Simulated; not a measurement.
Theory: DFT PBE, scalar-relativistic, plane waves, PAW. Cutoff 420 eV, Γ-centred meshes of about 0.25 Å⁻¹ or finer for metals and 0.3 Å⁻¹ for insulators (2π included), Gaussian smearing. Collinear spin where magnetic atoms keep a moment.

All energies are static (0 K, no zero-point motion).

Two forms of CaRu2O5 were relaxed alike.

A. (ferromagnetic moments up to 0.4 μB)

```
Ca Ru O
1.0
     4.10574    0.00000    0.00000
     0.00000    4.10574    0.00000
     0.00000    0.00000    6.43094
Ca Ru O
1 2 5
Direct
  0.50000 0.50000 0.50000
  0.50000 0.00000 0.00000
  0.00000 0.50000 0.00000
  0.50000 0.50000 0.00000
  0.00000 0.50000 0.72219
  0.50000 0.00000 0.27781
  0.00000 0.50000 0.27781
  0.50000 0.00000 0.72219
```

B. (no moments)

```
Ca Ru O
1.0
     5.28725    0.00000    0.00000
    -2.64363    4.57889    0.00000
     0.00000    0.00000    6.67004
Ca Ru O
1 2 5
Direct
  0.00000 0.00000 0.50000
  0.33333 0.66667 0.31987
  0.66667 0.33333 0.68013
  0.33333 0.66667 0.06901
  0.66667 0.33333 0.93099
  0.50000 0.00000 0.50000
  0.00000 0.50000 0.50000
  0.50000 0.50000 0.50000
```

Question: Which would you expect to be lower, and how large is the difference?

Answer: A is lower, by 0.33 eV/atom. A has space group P4/mmm (No. 123), 13.6 Å³/atom and no gap on its mesh; B has space group P-3m1 (No. 164), 20.2 Å³/atom and no gap. Counting O atoms around Ca and Ru (those within 1.25 times the shortest such distance or 1.15 times the sum of covalent radii; a plus sign parts nearer from farther groups), A has Ca 8, Ru 2+2 and B has Ca 6, Ru 1+3. Their magnetic states differ too, which can make part of the margin. In A, Ca is surrounded by 8 O at 2.50 Å; Ru has 2 O at 1.79 Å and 2 O at 2.05 Å; O on a site of symmetry 4/mmm has 4 Ru at 2.05 Å; 1 more site not described. In B, around Ca lie 6 O at 2.64 Å and 6 Ru at 3.28 Å; Ru is surrounded by 1 O at 1.67 Å, 3 O at 1.94 Å and 3 Ca at 3.28 Å; O on a site of symmetry 3m is surrounded by 1 Ru at 1.67 Å; 1 more site not described. Both come from trial cells of a structure search.

No dispersion correction is applied, so the spacing and binding between layers, chains or molecules are poorly described (P-3m1), and this can change margins and order among such cells. Trial moments fell under 0.15 μB along the way in P-3m1; another start might hold them. A has imaginary phonons (to 96i cm⁻¹), so it is a saddle point at this level. A kick in its own cell came back all the same. Other cells relaxed within their symmetry can be saddle points.

Wall-clock times, where recorded: PBE cell relaxation (3 runs, 8 atoms), 19 s to 3.6 min each on one thread; PBE phonon run, 15 min on 3 threads. They ran on Intel Xeon Platinum 8488C (Sapphire Rapids). Launch command of the longest: `dft run input.yaml --threads 3 --pin off --max-ram 7680MiB --backend cpu --events-out ev --progress --plain --runs-dir out`. This isn't a like-for-like benchmark. The hosts were shared, and the program was a development build.
